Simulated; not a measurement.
CrB:

```xyz
2
Lattice="0.0000 2.0797 2.0797 2.0797 0.0000 2.0797 2.0797 2.0797 0.0000" Properties=species:S:1:pos:R:3 pbc="T T T"
Cr    2.0797    2.0797    2.0797
B     0.0000    0.0000    0.0000
```

The cell was built by a generator and needn't be a form met in nature.

Base run:

```yaml
Program: an electronic-structure code
Functional: r2SCAN
Potentials_or_basis: built-in PAW
Cutoff: "500 eV (not typed: the program's choice for these potentials)"
k_mesh: 11 × 11 × 11
Occupations: fermi-dirac, width 0.05 eV
Spin: collinear spin, ferromagnetic start
Starting_moments: "[3.0, 0.0] μB"
```

Its results: band gap on the k mesh none (metal or under the smearing width); pressure -1.3 GPa; net moment 0.61 μB per cell; site moments Cr +0.63; B -0.08 μB.

Question: The run is repeated on the same cell with these changes: hubbard terms from none to Cr d U = 5 eV; hubbard projectors from none to ortho-atomic (the default). What comes out?

Answer: Band gap on the k mesh none (metal or under the smearing width); pressure 39.5 GPa; net moment 2.22 μB per cell; site moments Cr +2.37; B -0.42 μB.

Caveats: the magnetic or orbital state may not be the lowest; a cell with one magnetic atom can't hold antiferromagnetic order, which such compounds often take; the PAW data sets come from PBE, with cores solved anew for the run's functional, which leaves a small shift of forces and pressure; the pressure on the cell as given is tens of GPa (some runs); the U is typed as a test and isn't derived for this compound (some runs).

Wall times with 2 atoms in the input: r2SCAN band structure, 10 s; r2SCAN+U band structure, 20 s. They ran on 2 threads of Arm Neoverse V1. Launch command: `dft run input.yaml --threads 2 --pin off --max-ram 5632MiB --backend cpu --events-out ev --progress --plain --runs-dir out`. The times give a sense of scale, and aren't a controlled comparison. The hosts were shared with other jobs. The program was a development build.
